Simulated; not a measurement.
MgCd2Te3 (I-4m2) at 2 levels of theory

One geometry, relaxed with PBE; plane waves with PAW potentials, scalar-relativistic. No spin polarisation. Gaps are the least over mesh and band path; pressure is positive in compression.

```cif
data_structure
_symmetry_space_group_name_H-M 'I-4m2'
_symmetry_Int_Tables_number 119
_cell_length_a 4.6608
_cell_length_b 4.6608
_cell_length_c 19.6817
_cell_angle_alpha 90.000
_cell_angle_beta 90.000
_cell_angle_gamma 90.000
_cell_volume 427.55
loop_
_atom_site_label
_atom_site_type_symbol
_atom_site_symmetry_multiplicity
_atom_site_Wyckoff_symbol
_atom_site_fract_x
_atom_site_fract_y
_atom_site_fract_z
_atom_site_occupancy
Mg1 Mg 2 a 0.00000 0.00000 0.00000 1
Cd1 Cd 4 e 0.00000 0.00000 0.33437 1
Te1 Te 4 f 0.00000 0.50000 0.41918 1
Te2 Te 2 d 0.50000 0.00000 0.25000 1
```

```csv
level,cutoff (eV),k mesh,gap (eV),pressure (GPa)
PBE,420,8×8×8,1.10,0.0
```

Q: What comes out on the same cell with r2SCAN?

A:
```csv
level,cutoff (eV),k mesh,gap (eV),pressure (GPa)
r2SCAN,500,8×8×8,1.62,-0.9
```

Spin-orbit coupling matters for the bands of heavy elements and is left out.

The cell was found from a proposed guess, not taken from experiment.

Wall times with 6 atoms in the input, where recorded: PBE cell relaxation (2 runs), 63 s to 3 min each; PBE single point, 4.1 min; r2SCAN single point, 6 min. They ran on one thread of Intel Xeon 6975P-C (Granite Rapids). Each time covers all that its run computed. The hosts were shared with other jobs. The program was a development build.
